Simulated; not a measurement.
All numbers below come from DFT PBE, scalar-relativistic, plane waves, PAW. Cutoff 420 eV, Γ-centred meshes of about 0.25 Å⁻¹ or finer for metals and 0.3 Å⁻¹ for insulators (2π included), Gaussian smearing. No spin polarisation.

These are static total energies at zero pressure.

Compare these two cells of YTl₄P, each relaxed at this level.

A.

```yaml
crystal:
  lattice:
    - [5.78344, 0.00000, 0.00000]
    - [-2.89172, 5.00860, 0.00000]
    - [0.00000, 0.00000, 5.95482]
  atoms:
    - { symbol: Y, position: [0.00000, 0.00000, 0.50000] }
    - { symbol: Tl, position: [0.33333, 0.66667, 0.50000] }
    - { symbol: Tl, position: [0.66667, 0.33333, 0.50000] }
    - { symbol: Tl, position: [0.33333, 0.66667, 0.00000] }
    - { symbol: Tl, position: [0.66667, 0.33333, 0.00000] }
    - { symbol: P, position: [0.00000, 0.00000, 0.00000] }
```

B.

```yaml
crystal:
  lattice:
    - [6.59454, 0.00000, 0.00000]
    - [-3.29727, 5.71104, 0.00000]
    - [0.00000, 0.00000, 5.45075]
  atoms:
    - { symbol: Y, position: [0.00000, 0.00000, 0.00000] }
    - { symbol: Tl, position: [0.50392, 0.49608, 0.00000] }
    - { symbol: Tl, position: [0.50392, 0.00784, 0.00000] }
    - { symbol: Tl, position: [0.99216, 0.49608, 0.00000] }
    - { symbol: Tl, position: [0.33333, 0.66667, 0.50000] }
    - { symbol: P, position: [0.00000, 0.00000, 0.50000] }
```

Question: Which would you expect to be lower, and how large is the difference?

Answer: A is lower, by 88 meV/atom. A has space group P6/mmm (No. 191), 28.7 Å³/atom and no gap on its mesh; B has space group P-6m2 (No. 187), 34.2 Å³/atom and no gap. Counting Tl or Y atoms around P (for each partner element, those within 1.25 times its shortest distance or 1.15 times the sum of covalent radii, where it is the nearest in units of that sum or under 1.3), A and B both have P 2. The denser one is the lower, and pressure would at first widen the difference. Both come from trial cells of a structure search, whose lowest cell (P1, 28.6 Å³/atom) lies 180 meV/atom below the lower of the two.

Spin–orbit coupling, which can matter for Tl, is left out. A has imaginary phonons (to 28i cm⁻¹ on its k mesh, which matters in a metal), so it may be a saddle point. Other cells relaxed within their symmetry can be saddle points. Some candidate types were left out of the draw beforehand, so a known form may be missing.

Wall time of the runs, where recorded: PBE phonon run, 2.3 min on 3 threads; PBE cell relaxation (3 runs, 6 atoms), 78 s to 4.6 min each on 1 to 4 threads. They ran on Intel Xeon at 2.7 GHz. Launch command of the longest: `dft run input.yaml --threads 4 --pin off --max-ram 10240MiB --backend cpu --events-out ev --progress --plain --runs-dir out`. This isn't a like-for-like benchmark. The hosts were shared, and the program was a development build.
